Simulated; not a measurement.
The cell was built from the wurtzite type and relaxed in the same program, and has space group P6_3/mmc; it needn't be a known or the stable phase. The relaxation left the symmetry of that type.

An input for CsH and the output that it gave: DFT, PBE, all-electron LAPW, scalar-relativistic.

```yaml
crystal:
  lattice:
    - [5.3425412311, 0.0, 0.0]
    - [-2.6712706156, 4.6267764269, 0.0]
    - [0.0, 0.0, 6.4127743]
  atoms:
    - { symbol: Cs, position: [0.3333333333, 0.6666666667, -0.0619933793] }
    - { symbol: Cs, position: [0.6666666667, 0.3333333333, 0.4380066207] }
    - { symbol: H, position: [0.3333333333, 0.6666666667, 0.4379933793] }
    - { symbol: H, position: [0.6666666667, 0.3333333333, 0.9379933793] }
kpoints:
  mp_grid: { grid: [12, 12, 6] }
  band_path:
    path:
      - [0.0, 0.0, 0.0]
      - [0.5, 0.0, 0.0]
      - [0.3333333333, 0.3333333333, 0.0]
      - [0.0, 0.0, 0.0]
      - [0.0, 0.0, 0.5]
      - [0.5, 0.0, 0.5]
      - [0.3333333333, 0.3333333333, 0.5]
      - [0.0, 0.0, 0.5]
      - [0.5, 0.0, 0.5]
    npoints: 8
scf:
  occupations: { method: fermi_dirac, width: 0.05 }
hamiltonian:
  xc: pbe
  pseudopotentials: { kind: all_electron, lapw: { basis_error: 0.001 } }
output:
  forces: true
  stress: true
  eigenvalues: true
  fatbands: true
  populations: true
  dos: { projected: true, de: 0.2, e_range: [-14, 8] }
```

What the program printed:

```
Warning: the atoms were moved onto the symmetric positions of the space group found under crystal.symmetry.tolerance 1.0e-5 (fractional; no operation is sought that the atoms, as they stand in a round, miss by more than twice it, and no atom is moved by as much as it), and the run uses the moved positions. Before a round's move an operation carried an atom to 8.49e-5 Å from where it should land, the largest such distance. Atom 0 (counting from 0) moved farthest, by 4.25e-5 Å; the longest move in fractions of the cell, of whichever atom, is 0.66 of the tolerance, in 1 round. To run the atoms as typed, lower crystal.symmetry.tolerance until the operations that they miss are no longer found, or set crystal.symmetry.detect: false (a key that needs symmetry detection or time reversal refuses this as the deck is read). The positions used, in the order of the run's atom list: position: [0.3333333333333333, 0.6666666666666666, -0.06199999999999995]; position: [0.6666666666666666, 0.3333333333333333, 0.438]; position: [0.3333333333333333, 0.6666666666666666, 0.438]; position: [0.6666666666666666, 0.3333333333333333, 0.9380000000000001]; The lattice was moved too: crystal.lattice keeps the space group found at crystal.symmetry.tolerance 1.0e-5 only nearly: the operation that it misses by the most changes a squared length by the fraction 2.16e-11. The run uses the lattice that is a stretch of the typed one, with no rotation, onto the one that keeps every operation to a double's rounding (on a very oblique basis the stretch itself rounds by more); the deck's lattice vector that moved farthest moved by 2.89e-11 Å. To run the lattice as typed, set crystal.symmetry.detect: false, as for the atoms. crystal.lattice made exact, in Å and degrees: [[5.34254123110093, 2.8867481428235073e-11, 0.0], [-2.671270615575465, 4.626776426884761, 0.0], [0.0, 0.0, 6.4127743]]. Pasted over the deck's crystal.lattice, beside positions in fractional coordinates, it runs the same cell (given as lengths and angles, that cell in the form's own orientation, a rigid turn of the misfit's size from the one run here, for which a checkpoint.post_process_only pass over this run's state can be refused: where this run relaxes nothing, give such a pass this deck's own crystal.lattice, as typed; behind a relaxation, as crystal.lattice, the state's own cell, identity.cell in its checkpoint.json), and a matrix so pasted ends this notice, except on a very skew basis of the lattice, where the rounding of the pasted numbers themselves can read as a misfit: the cell is then moved again, and that move is told again. The lattice as run is in this notice's lattice.as_run_ang field (Run.prep()["deck_notices"] in Python, the deck_notice line of an events file, deck_notices of dft run --dry-run=json, or deck_notices in record.json in the deck's checkpoint.write directory).
Cs: projections on atomic orbitals take those of the free atom 1s2 2s2 2p6 3s2 3p6 3d10 4s2 4p6 4d10 5s2 5p6 6s1, of charge +0.00 (hamiltonian.pseudopotentials.projection_atoms)
H: projections on atomic orbitals take those of the free atom 1s1, of charge +0.00 (hamiltonian.pseudopotentials.projection_atoms)
LAPW: plane waves up to 5.209 Å⁻¹, error target 1.0e-3 eV per atom; small_component_spin mean_spin; H in spheres of 1.210 Å, 1 of its electrons in bands, Dirac shells []; Cs in spheres of 1.875 Å, 25 of its electrons in bands, Dirac shells []
Engine: dft
Pseudopotentials: kind: all_electron
Pseudopotential: Cs, LAPW, valence charge 25, Koelling and Harmon's equation, gaussian nucleus
Pseudopotential: H, LAPW, valence charge 1, Koelling and Harmon's equation, gaussian nucleus
Functional definition: PBE
  parameter kappa = 0.804
  parameter beta = 0.06672455060314922
  exchange = pbe_x(kappa = kappa, mu = beta*pi^2/3)
  correlation = pbe_c(beta = beta)
Crystal: 4 atoms, lattice volume = 158.516 Å³
Basis set: ecut = 103.38148484660209 eV, 377 PW (Γ), exchange–correlation at level 2
Bands: 32, of which v1, the nominal top of the filled ones, is band 26 counted from 1 (25 counted from 0)
Symmetry: 24 space group operations
Space group: P63/mmc (ITA 194), of the structure as read, at distance tolerance 5.4e-5 Å
k-points: 76 of 864
Non-local potential: Cs, projectors of the file, none
Non-local potential: H, projectors of the file, none
Initial density: superposition of atomic densities (chi_scale 0.1, normalization cell, long waves kept (reshape's long-wave potential 0.00 eV rms))
Initial wavefunctions: plane waves of lowest kinetic energy (no species holds an atomic orbital)
Functional: x = pbe(κ = 0.804, μ = 0.2195149727645171), c = pbe(β = 0.06672455060314922)
iter 1 solved again at ethr=5.70e-3 eV; its pass at ethr=1.00e-1 eV (dr2=2.97e0 eV) is discarded
SCF iter   1: F=—  HF=-423805.327978 eV  |F-HF|=—  |Δ(HF+E_count)|=         —  Δρ=2.63e-2  dr2=2.96e0  ethr=5.70e-3  ⟨swp⟩=2.0  Hψ=15277  notcnv=0
preconditioner: auto → Resta (q_TF=auto, 2.266 Å⁻¹)  ε∞=2.2  [insulator: Δε(μ)=4.782 eV  Ē_g=10.727 eV  σ=0.050 eV  W_gap=1.00  n_scr=22 (ndim 8)  ℏωp=11.8 eV  f_vac=0.160  D(μ)=0.00/eV (n_scr^D=0)  ε∞_Penn≈2.2]
SCF iter   2: F=—  HF=-423803.441411 eV  |F-HF|=—  |Δ(HF+E_count)|=    1.89e0  Δρ=1.14e-2  dr2=6.61e-1  ethr=5.70e-3  ⟨swp⟩=3.0  Hψ=7631  notcnv=0
SCF iter   3: F=—  HF=-423803.331448 eV  |F-HF|=—  |Δ(HF+E_count)|=   1.10e-1  Δρ=3.71e-3  dr2=8.01e-2  ethr=1.27e-3  ⟨swp⟩=2.5  Hψ=8411  notcnv=0  defer=1
iter 4 solved again at ethr=7.98e-6 eV; its pass at ethr=1.54e-4 eV (dr2=4.15e-3 eV) is discarded
SCF iter   4: F=—  HF=-423803.397866 eV  |F-HF|=—  |Δ(HF+E_count)|=         —  Δρ=7.96e-4  dr2=4.15e-3  ethr=7.98e-6  ⟨swp⟩=2.0  Hψ=13654  notcnv=0  defer=1
the basis was enlarged: its passes take 370.5 KiB over the memory plan, 1 of 1 planned eigensolver slots
SCF iter   5: F=—  HF=-423803.399657 eV  |F-HF|=—  |Δ(HF+E_count)|=   1.79e-3  Δρ=2.80e-4  dr2=4.98e-4  ethr=7.98e-6  ⟨swp⟩=3.0  Hψ=8454  notcnv=0
SCF iter   6: F=—  HF=-423803.401366 eV  |F-HF|=—  |Δ(HF+E_count)|=   1.71e-3  Δρ=1.58e-4  dr2=9.36e-5  ethr=9.57e-7  ⟨swp⟩=3.1  Hψ=8646  notcnv=0
SCF iter   7: F=—  HF=-423803.401395 eV  |F-HF|=—  |Δ(HF+E_count)|=   2.97e-5  Δρ=1.88e-5  dr2=1.50e-6  ethr=1.80e-7  ⟨swp⟩=3.0  Hψ=8062  notcnv=0
SCF iter   8: F=-423803.401396 eV  HF=-423803.401396 eV  |F-HF|=6.85e-8  |Δ(HF+E_count)|=   1.01e-6  Δρ=4.16e-6  dr2=4.37e-8  ethr=2.89e-9  ⟨swp⟩=3.0  Hψ=8198  notcnv=0
SCF 1 converged in 8 iterations: F = -423803.401396 eV  dr2 = 4.37e-8
the search or the solves at the SCF's close seem to have found levels that the self-consistency loop had missed (the run counts 1). By its estimate they hold under 1e-12 electrons; where the run keeps them, the occupations were computed again with them
NSCF: frozen V_eff on 65 k-points
SCF converged after 8 iterations
Free energy (F): -423803.401396 eV
Harris-Foulkes:  -423803.401396 eV  (|F-HF|=6.85e-8)
Internal energy: -423803.401396 eV  (E = F + TS)
E sigma→0 (E₀):  -423803.401396 eV
Fermi energy:    4.935275 eV
--- Per-component energies (eV) ---
  E_band       = -3235.316879
  E_kinetic    = 450532.567366
  E_xc         = -10501.332026
  E_electrostatic = -863834.636736  (all electrons and nuclei)
  E_smearing   = -0.000000  (= −TS)
  E_closure    = 0.000000  (closes the sum)
  E_atoms      = -423794.402824  (free atoms, spherical and without spin; not in F)
  Σ components = -423803.401396   (vs F -423803.401396, Δ=0.00e0)
  Basis errors (estimates in eV, not in F): energy 4.3e-4 per atom: plane waves 3.9e-4 (2.2e-4 summed), levels above the bands 3.9e-36, relativity 9.4e-9, radial functions 4.3e-5, core shells 8.6e-7; eigenvalues (radial functions only) 1.1e-4; not estimated: angular momenta, meshes, grids; target (lapw.basis_error) 1.0e-3; muffin-tin radii H 1.210 Å, Cs 1.875 Å
--- Forces (eV/Å), atoms counted from 1 ---
  atom   1  Cs    -0.00000000    -0.00000000     0.00000000
  atom   2  Cs     0.00000000     0.00000000     0.00000000
  atom   3  H     -0.00000000     0.00000000     0.00000000
  atom   4  H     -0.00000000     0.00000000     0.00000000
  max |Σ_I F_I| component: 7.70e-34 eV/Å
--- Stress (GPa, compression-positive) ---
        0.012803      -0.000000       0.000000
       -0.000000       0.012803       0.000000
        0.000000       0.000000      -0.021676
  P = ⅓ Tr σ = 0.0013 GPa (0.013 kbar)
--- Band table (eV; the first three rows and the last of 76) ---
  k-point 0: bands = ["-151.6166", "-151.6166", "-151.6166", "-151.6166", "-151.6137", "-151.6137", "-65.1412", "-65.1412", "-65.1412", "-65.1412", "-65.1410", "-65.1410", "-65.1410", "-65.1410", "-65.1362", "-65.1362", "-17.7384", "-17.6503", "-4.8444", "-4.5831", "-4.5831", "-4.3840", "-4.3840", "-4.2319", "2.2086", "2.7373", "7.6554", "7.9799", "7.9799", "8.7544", "8.7544", "8.8012"]
  k-point 1: bands = ["-151.6166", "-151.6166", "-151.6166", "-151.6166", "-151.6137", "-151.6137", "-65.1412", "-65.1412", "-65.1412", "-65.1412", "-65.1410", "-65.1410", "-65.1410", "-65.1410", "-65.1362", "-65.1362", "-17.7325", "-17.6562", "-4.8146", "-4.5700", "-4.5700", "-4.3976", "-4.3976", "-4.2873", "2.3378", "2.8010", "7.6899", "7.8253", "7.8253", "8.4873", "8.4873", "8.6426"]
  k-point 2: bands = ["-151.6166", "-151.6166", "-151.6166", "-151.6166", "-151.6137", "-151.6137", "-65.1412", "-65.1412", "-65.1412", "-65.1412", "-65.1410", "-65.1410", "-65.1410", "-65.1410", "-65.1362", "-65.1362", "-17.7164", "-17.6724", "-4.7265", "-4.5339", "-4.5339", "-4.4343", "-4.4343", "-4.4255", "2.6394", "2.9157", "7.7011", "7.7030", "7.7030", "7.9721", "8.0679", "8.0679"]
  k-point 75: bands = ["-151.6166", "-151.6166", "-151.6166", "-151.6166", "-151.6137", "-151.6137", "-65.1412", "-65.1412", "-65.1412", "-65.1412", "-65.1410", "-65.1410", "-65.1410", "-65.1410", "-65.1362", "-65.1362", "-17.6869", "-17.6869", "-4.8740", "-4.8740", "-4.5822", "-4.5822", "-4.2874", "-4.2874", "3.4846", "3.4846", "7.0958", "7.0958", "7.1385", "7.1385", "9.4769", "9.4769"]
--- Löwdin populations: 4 sites ---
  site symbol       q [e]
     0     Cs     54.2875
     1     Cs     54.2875
     2      H      1.6397
     3      H      1.6397
  spilling = 0.001299 (of n_electrons = 112.000000)
```

Cost: the run behind this (4 atoms in its input) needed 38 s (wall time) on one thread (processor not recorded). The program was a development build.
